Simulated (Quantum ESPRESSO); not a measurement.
# AlN (F-43m): phonons by linear response, part 4 of 5

How does AlN (F-43m) vibrate, and is this structure a minimum?

Quantum ESPRESSO 7.5; DFT PBE, scalar-relativistic, plane waves, PseudoDojo norm-conserving pseudopotentials.

So far. Step 12 (Modes along a direction of q (1 0 0)): The field moves one mode, from 643 to 873 cm⁻¹; the others stay. Step 14 (A changed mass): The top of the path falls from 873 to 715 cm⁻¹, a ratio of 0.82; a mode of that atom alone would give 0.71.

### Step 16. Linear response at Γ, volume × 0.97

The input, ph.in:

```
phonons
&inputph
   prefix = 'x'
   outdir = './tmp'
   fildyn = 's.dyn'
   tr2_ph = 1.0d-18
   epsil = .true.
/
0.000000000000 0.000000000000 0.000000000000
```

Run with:

```console
OMP_NUM_THREADS=1 mpirun -n 4 ph.x -nk 4 -in ph.in > ph.out
```

Log:

```text
[banners, grids, parts of the stress and lines that vanish by symmetry left out]
[banner, memory and clock lines left out]
Program PHONON v.7.5

     ./tmp/x.save/

     IMPORTANT: XC functional enforced from input :
     Exchange-correlation= PBE
                           (   1   4   3   4   0   0   0)
     Any further DFT definition will be discarded
     Please, verify this is what you really want

     G-vector sticks info

     Reading collected, re-writing distributed wavefunctions in ./tmp/

     Number and degeneracy of irreps per q-point
       N         xq(1)         xq(2)         xq(3)   N irreps
       1   0.000000000   0.000000000   0.000000000       2
        3   3

     Calculation of q =    0.0000000   0.0000000   0.0000000

     phonons

     bravais-lattice index     =            2
     lattice parameter (alat)  =       8.2314  a.u.
     unit-cell volume          =     139.4337 (a.u.)^3
     number of atoms/cell      =            2
     number of atomic types    =            2
     kinetic-energy cut-off    =      92.0000  Ry
     charge density cut-off    =     368.0000  Ry
     convergence threshold     =      1.0E-18
     beta                      =       0.7000
     number of iterations used =            4
     Exchange-correlation= PBE
                           (   1   4   3   4   0   0   0)

     celldm(1)=    8.23144  celldm(2)=    0.00000  celldm(3)=    0.00000
     celldm(4)=    0.00000  celldm(5)=    0.00000  celldm(6)=    0.00000

     crystal axes: (cart. coord. in units of alat)
               a(1) = ( -0.5000  0.0000  0.5000 )
               a(2) = (  0.0000  0.5000  0.5000 )
               a(3) = ( -0.5000  0.5000  0.0000 )

     reciprocal axes: (cart. coord. in units 2 pi/alat)
               b(1) = ( -1.0000 -1.0000  1.0000 )
               b(2) = (  1.0000  1.0000  1.0000 )
               b(3) = ( -1.0000  1.0000 -1.0000 )

     Atoms inside the unit cell:

     Cartesian axes

     site n.  atom      mass           positions (alat units)
        1  Al     26.9815   tau(    1) = (    0.00000    0.00000    0.00000  )
        2  N      14.0070   tau(    2) = (   -0.75000    0.75000    0.75000  )

     Computing dynamical matrix for
                    q = (   0.0000000   0.0000000   0.0000000 )

     25 Sym.Ops. (with q -> -q+G )

     G cutoff =  631.5967  (  16529 G-vectors)     FFT grid: ( 36, 36, 36)
     number of k points=    72
                       cart. coord. in units 2pi/alat
        k(    1) = (   0.0000000   0.0000000   0.0000000), wk =   0.0011574
        k(    2) = (  -0.0833333   0.0833333  -0.0833333), wk =   0.0092593
        k(    3) = (  -0.1666667   0.1666667  -0.1666667), wk =   0.0092593
        [... further k-points left out ...]

     PseudoPot. # 1 for Al read from file:
     ./pseudo/Al.upf
     Pseudo is Norm-conserving + core correction, Zval =  3.0
     Using radial grid of 1876 points,  6 beta functions with:
                l(1) =   0
                l(2) =   0
                l(3) =   1
                l(4) =   1
                l(5) =   2
                l(6) =   2

     PseudoPot. # 2 for N  read from file:
     ./pseudo/N.upf
     Pseudo is Norm-conserving + core correction, Zval =  5.0
     Using radial grid of 1058 points,  4 beta functions with:
                l(1) =   0
                l(2) =   0
                l(3) =   1
                l(4) =   1

     Mode symmetry, T_d (-43m)  point group:

     Electric field:
     Dielectric constant
     Born effective charges as d Force / d E

     Atomic displacements:
     There are    2 irreducible representations

     Representation     1      3 modes -  To be done

     Representation     2      3 modes -  To be done

     Alpha used in Ewald sum =   2.8000

     Electric Fields Calculation

      iter #   1   av.it.:   6.8
      thresh= 1.000E-02 alpha_mix =  0.700 |ddv_scf|^2 =  2.195E-08

      iter #   2   av.it.:  12.1
      thresh= 1.482E-05 alpha_mix =  0.700 |ddv_scf|^2 =  6.210E-10

      iter #   3   av.it.:  12.1
      thresh= 2.492E-06 alpha_mix =  0.700 |ddv_scf|^2 =  6.229E-11

      iter #   4   av.it.:  12.0
      thresh= 7.892E-07 alpha_mix =  0.700 |ddv_scf|^2 =  6.671E-13

      iter #   5   av.it.:  12.4
      thresh= 8.168E-08 alpha_mix =  0.700 |ddv_scf|^2 =  7.299E-16

      iter #   6   av.it.:  12.1
      thresh= 2.702E-09 alpha_mix =  0.700 |ddv_scf|^2 =  2.136E-17

      iter #   7   av.it.:  11.7
      thresh= 4.622E-10 alpha_mix =  0.700 |ddv_scf|^2 =  4.816E-19

     End of electric fields calculation

          Dielectric constant in cartesian axis

          (       4.525011937      -0.000000000      -0.000000000 )
          (      -0.000000000       4.525011937       0.000000000 )
          (       0.000000000       0.000000000       4.525011937 )

          Effective charges (d Force / dE) in cartesian axis without acoustic sum rule applied (asr)

           atom    1  Al    Mean Z*:        2.52216
      Ex  (        2.52216       -0.00000        0.00000 )
      Ey  (       -0.00000        2.52216       -0.00000 )
      Ez  (        0.00000       -0.00000        2.52216 )
           atom    2  N     Mean Z*:       -2.52200
      Ex  (       -2.52200       -0.00000       -0.00000 )
      Ey  (       -0.00000       -2.52200       -0.00000 )
      Ez  (       -0.00000        0.00000       -2.52200 )

          Effective charges Sum: Mean:        0.00015
              0.00015       -0.00000       -0.00000
             -0.00000        0.00015        0.00000
             -0.00000       -0.00000        0.00015

          Effective charges (d Force / dE) in cartesian axis with asr applied:
           atom    1  Al    Mean Z*:        2.52208
      E*x (        2.52208        0.00000        0.00000 )
      E*y (        0.00000        2.52208        0.00000 )
      E*z (        0.00000       -0.00000        2.52208 )
           atom    2  N     Mean Z*:       -2.52208
      E*x (       -2.52208       -0.00000       -0.00000 )
      E*y (       -0.00000       -2.52208       -0.00000 )
      E*z (       -0.00000        0.00000       -2.52208 )

     Representation #   1 modes #   1   2   3

     Self-consistent Calculation

      iter #   1   av.it.:   8.0
      thresh= 1.000E-02 alpha_mix =  0.700 |ddv_scf|^2 =  5.473E-07

      iter #   2   av.it.:  12.5
      thresh= 7.398E-05 alpha_mix =  0.700 |ddv_scf|^2 =  4.852E-09

      iter #   3   av.it.:  12.6
      thresh= 6.966E-06 alpha_mix =  0.700 |ddv_scf|^2 =  1.076E-10

      iter #   4   av.it.:  12.6
      thresh= 1.038E-06 alpha_mix =  0.700 |ddv_scf|^2 =  7.444E-13

      iter #   5   av.it.:  12.3
      thresh= 8.628E-08 alpha_mix =  0.700 |ddv_scf|^2 =  3.412E-15

      iter #   6   av.it.:  12.1
      thresh= 5.841E-09 alpha_mix =  0.700 |ddv_scf|^2 =  7.860E-17

      iter #   7   av.it.:  11.8
      thresh= 8.866E-10 alpha_mix =  0.700 |ddv_scf|^2 =  1.715E-18

      iter #   8   av.it.:  12.0
      thresh= 1.310E-10 alpha_mix =  0.700 |ddv_scf|^2 =  1.734E-20

     End of self-consistent calculation

     Convergence has been achieved

     Representation #   2 modes #   4   5   6

     Self-consistent Calculation

      iter #   1   av.it.:   5.9
      thresh= 1.000E-02 alpha_mix =  0.700 |ddv_scf|^2 =  3.679E-09

      iter #   2   av.it.:  12.7
      thresh= 6.065E-06 alpha_mix =  0.700 |ddv_scf|^2 =  2.528E-10

      iter #   3   av.it.:  12.4
      thresh= 1.590E-06 alpha_mix =  0.700 |ddv_scf|^2 =  3.583E-12

      iter #   4   av.it.:  12.6
      thresh= 1.893E-07 alpha_mix =  0.700 |ddv_scf|^2 =  5.883E-14

      iter #   5   av.it.:  12.6
      thresh= 2.426E-08 alpha_mix =  0.700 |ddv_scf|^2 =  2.878E-16

      iter #   6   av.it.:  12.9
      thresh= 1.697E-09 alpha_mix =  0.700 |ddv_scf|^2 =  1.377E-17

      iter #   7   av.it.:  12.8
      thresh= 3.711E-10 alpha_mix =  0.700 |ddv_scf|^2 =  8.007E-20

     End of self-consistent calculation

     Convergence has been achieved

     Number of q in the star =    1
     List of q in the star:
          1   0.000000000   0.000000000   0.000000000

          Dielectric constant in cartesian axis

          (       4.525011937      -0.000000000      -0.000000000 )
          (      -0.000000000       4.525011937       0.000000000 )
          (       0.000000000       0.000000000       4.525011937 )

          Effective charges (d Force / dE) in cartesian axis without acoustic sum rule applied (asr)

           atom    1  Al    Mean Z*:        2.52216
      Ex  (        2.52216       -0.00000        0.00000 )
      Ey  (       -0.00000        2.52216       -0.00000 )
      Ez  (        0.00000       -0.00000        2.52216 )
           atom    2  N     Mean Z*:       -2.52200
      Ex  (       -2.52200       -0.00000       -0.00000 )
      Ey  (       -0.00000       -2.52200       -0.00000 )
      Ez  (       -0.00000        0.00000       -2.52200 )

          Effective charges Sum: Mean:        0.00015
              0.00015       -0.00000       -0.00000
             -0.00000        0.00015        0.00000
             -0.00000       -0.00000        0.00015

          Effective charges (d Force / dE) in cartesian axis with asr applied:
           atom    1  Al    Mean Z*:        2.52208
      E*x (        2.52208        0.00000        0.00000 )
      E*y (        0.00000        2.52208        0.00000 )
      E*z (        0.00000       -0.00000        2.52208 )
           atom    2  N     Mean Z*:       -2.52208
      E*x (       -2.52208       -0.00000       -0.00000 )
      E*y (       -0.00000       -2.52208       -0.00000 )
      E*z (       -0.00000        0.00000       -2.52208 )

     Diagonalizing the dynamical matrix

     q = (    0.000000000   0.000000000   0.000000000 )

 **************************************************************************
     freq (    1) =      -0.035584 [THz] =      -1.186946 [cm-1]
     freq (    2) =      -0.035584 [THz] =      -1.186946 [cm-1]
     freq (    3) =      -0.035584 [THz] =      -1.186946 [cm-1]
     freq (    4) =      20.129157 [THz] =     671.436405 [cm-1]
     freq (    5) =      20.129157 [THz] =     671.436405 [cm-1]
     freq (    6) =      20.129157 [THz] =     671.436405 [cm-1]
 **************************************************************************

     Mode symmetry, T_d (-43m)  point group:

     freq (   1-   3) =         -1.2  [cm-1]   --> T_2  G_15 P_4   I+R
     freq (   4-   6) =        671.4  [cm-1]   --> T_2  G_15 P_4   I+R
```

Run time: 68 s. Hardware: 4 MPI ranks of Arm Neoverse V1, shared host; 4.5 min of CPU time.

This step gave:

| Quantity | Value |
| --- | --- |
| largest acoustic frequency at the zone centre before the sum rule | -1.19 cm⁻¹ |
| highest optical zone-centre mode (no LO-TO term) | 671.4 cm⁻¹ |
| lowest optical zone-centre mode | 671.4 cm⁻¹ |
| mean high-frequency dielectric constant | 4.525 |
| largest Born charge in size (third of the trace) | 2.522 e |

Born charge (rows field, columns displacement), before the sum rule (e), principal values of the symmetric part by kind of site:

| atom | atoms with these values | low | middle | high | mean |
| --- | --- | --- | --- | --- | --- |
| Al1 | 1 | 2.52 | 2.52 | 2.52 | 2.52 |
| N2 | 1 | -2.52 | -2.52 | -2.52 | -2.52 |

In full for N2:

```
-2.52  0.00  0.00
 0.00 -2.52  0.00
 0.00  0.00 -2.52
```

High-frequency dielectric tensor:

```
4.53 0.00 0.00
0.00 4.53 0.00
0.00 0.00 4.53
```

The highest optical mode without the LO-TO term lies at 671.4 cm⁻¹.

### Step 17. Ground state, volume × 1.03

The input, scf.in:

```
&control
   calculation = 'scf'
   prefix = 'x'
   outdir = './tmp'
   pseudo_dir = './pseudo'
   tprnfor = .true.
   tstress = .true.
/
&system
   ibrav = 2
   celldm(1) = 8.39777762
   nat = 2
   ntyp = 2
   ecutwfc = 92.0
   occupations = 'fixed'
   nbnd = 6
/
&electrons
   conv_thr = 1.0d-12
   mixing_beta = 0.7
   electron_maxstep = 100
/
ATOMIC_SPECIES
 Al     26.9815  Al.upf
 N      14.0070  N.upf
ATOMIC_POSITIONS crystal
 Al     0.000000000   0.000000000   0.000000000
 N      0.750000000   0.750000000   0.750000000
K_POINTS automatic
 12 12 12 0 0 0
```

Run with:

```console
OMP_NUM_THREADS=1 mpirun -n 4 pw.x -nk 4 -in scf.in > scf.out
```

Log:

```text
[banners, grids, parts of the stress and lines that vanish by symmetry left out]
[banner, memory and clock lines left out]
Program PWSCF v.7.5

[...]
kinetic-energy cutoff     =      92.0000  Ry
     charge density cutoff     =     368.0000  Ry
     scf convergence threshold =      1.0E-12
[...]
Exchange-correlation= PBE
                           (   1   4   3   4   0   0   0)
[...]
24 Sym. Ops. (no inversion) found
[...]
number of k points=    72
[...]
End of self-consistent calculation
[...]
highest occupied, lowest unoccupied level (ev):     6.4311    9.7266
!    total energy              =     -25.58493030 Ry
[...]
convergence has been achieved in  16 iterations
[...]
atom    1 type  1   force =     0.00000000    0.00000000   -0.00000000
     atom    2 type  2   force =     0.00000000    0.00000000    0.00000000
     Total force =     0.000000     Total SCF correction =     0.000000
[...]
total   stress  (Ry/bohr**3)                   (kbar)     P=      -53.65
[...]
XML data file, charge density, pseudopotentials, collected wavefunctions
```

Elapsed: 9.4 s, on 4 MPI ranks; 37 s of CPU time.

Read from the output:

```yaml
volume_per_atom: 10.97 Å³
pressure: -5.365 GPa
gap_on_the_k_mesh: 3.295 eV
```

(Continued in part 5 of 5.)

[Host names and launcher messages were left out of these logs when they were recorded.]

[Logs are printed without paths, hosts, clocks, repeated set-up lines and the standing remarks that a program may print on its own settings, such as how far it seeks lower states.]

[Hosts, paths, dates, database ids (printed as entryN), source tags and the programs' standing remarks are cut or masked in the printed files.]
